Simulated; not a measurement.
Level of theory: DFT PBE, scalar-relativistic, plane waves, PAW. The final run on the 4-atom cell used 420 eV, a Γ-centred 6×6×4 mesh, 0.02 eV smearing and no spin polarisation.

The zero of energy is the elements' standard structures at the same level; no fitted shifts are applied.

Question: Suggest a trial structure for a tetragonal semiconductor with formula MgZnTe2, with a gap near 1.5 eV, a formation energy near −0.66 eV/atom and about 32 Å³ per atom, in a cell of 4 atoms.

Answer: MgZnTe2, space group P-4m2 (No. 115). Mg has 4 Te at 2.80 Å; Zn is surrounded by 4 Te at 2.70 Å; Te has 2 Zn at 2.70 Å and 2 Mg at 2.80 Å.

```
Mg Zn Te
1.0
     4.47575    0.00000    0.00000
     0.00000    4.47575    0.00000
     0.00000    0.00000    6.38580
Mg Zn Te
1 1 2
Cartesian
  0.0000 0.0000 3.1929
  2.2379 2.2379 0.0000
  2.2379 0.0000 1.5070
  0.0000 2.2379 4.8788
```

* Volume per atom: 31.98 Å³
* Density: 4.48 g/cm³
* Energy over the elements: −0.658 eV/atom
* Gap on the 6×6×4 mesh of the 4-atom cell: 1.48 eV

It was reached by relaxing an invented guess, and it needn't be the stable form of this composition. The answer needn't be unique; the calculation gave this one.

Spin–orbit coupling, which can matter for Te, is left out. Kohn–Sham gaps at this level usually fall short of measured ones. The missing spin–orbit coupling can work the other way here. The reference form of Te is held partly by dispersion forces, which this level lacks. Symmetry constrained the relaxation, so the result can be a saddle point.

Wall time of the runs with 4 atoms in the input, where recorded: PBE single point, 2.1 s; PBE cell relaxation (2 runs), 12 to 19 s each. They ran on one thread of AMD EPYC 9R45 (Zen 5). Launch command: `dft run input.yaml --threads 1 --pin off --max-ram 2560MiB --backend cpu --events-out ev --progress --plain --runs-dir out`. This isn't a like-for-like benchmark. The hosts were shared, so the times are rough. The program was a development build.
